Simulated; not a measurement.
**Stability checks on a candidate for Mo₃WSe₈**

The structure comes from a generated guess, relaxed at this level; another structure or a mixture of phases may lie lower.

The calculation used DFT PBE, scalar-relativistic, plane waves, PAW. The final run on the 12-atom cell used 420 eV, a Γ-centred 12×12×1 mesh, 0.02 eV smearing and no spin polarisation.

```cif
data_structure
_symmetry_space_group_name_H-M 'P-6m2'
_symmetry_Int_Tables_number 187
_cell_length_a 3.3208
_cell_length_b 3.3208
_cell_length_c 29.6381
_cell_angle_alpha 90.000
_cell_angle_beta 90.000
_cell_angle_gamma 120.000
_cell_volume 283.06
loop_
_atom_site_label
_atom_site_type_symbol
_atom_site_symmetry_multiplicity
_atom_site_Wyckoff_symbol
_atom_site_fract_x
_atom_site_fract_y
_atom_site_fract_z
_atom_site_occupancy
Mo1 Mo 1 b 0.00000 0.00000 0.50000 1
Mo2 Mo 2 h 0.33333 0.66667 0.74943 1
W1 W 1 a 0.00000 0.00000 0.00000 1
Se1 Se 2 g 0.00000 0.00000 0.69311 1
Se2 Se 2 g 0.00000 0.00000 0.19426 1
Se3 Se 2 h 0.33333 0.66667 0.44369 1
Se4 Se 2 h 0.33333 0.66667 0.94337 1
```

The zero of energy is the elements' standard structures at the same level; no fitted shifts are applied.

Q: These tests were run: energy against the elements; phonons on a 3×3×1 q mesh. What do they show?

A:

```csv
test,result
energy against the elements,−0.653 eV/atom
phonons on a 3×3×1 q mesh,no imaginary mode on the mesh
```

It fails none of these tests. Whether a mixture of other phases lies lower isn't tested here.

Weakly bound directions are ill-defined at this level, which has no dispersion term. Spin–orbit coupling, which can matter for W, is left out. The reference form of Se is held partly by dispersion forces, which this level lacks. The run for the phonons used a 12×12×1 k mesh.

Wall time of the runs, where recorded: PBE single point (12 atoms), 6.8 s; PBE cell relaxation (2 runs, 12 atoms), 11 to 43 s each; PBE phonon run, 24 min. They ran on 4 threads of AMD EPYC 9R45 (Zen 5). Launch command: `dft run input.yaml --threads 4 --pin off --max-ram 8192MiB --backend cpu --events-out ev --progress --plain --runs-dir out`. The times give a sense of scale, and aren't a controlled comparison. The hosts were shared, so the times are rough. The program was a development build.
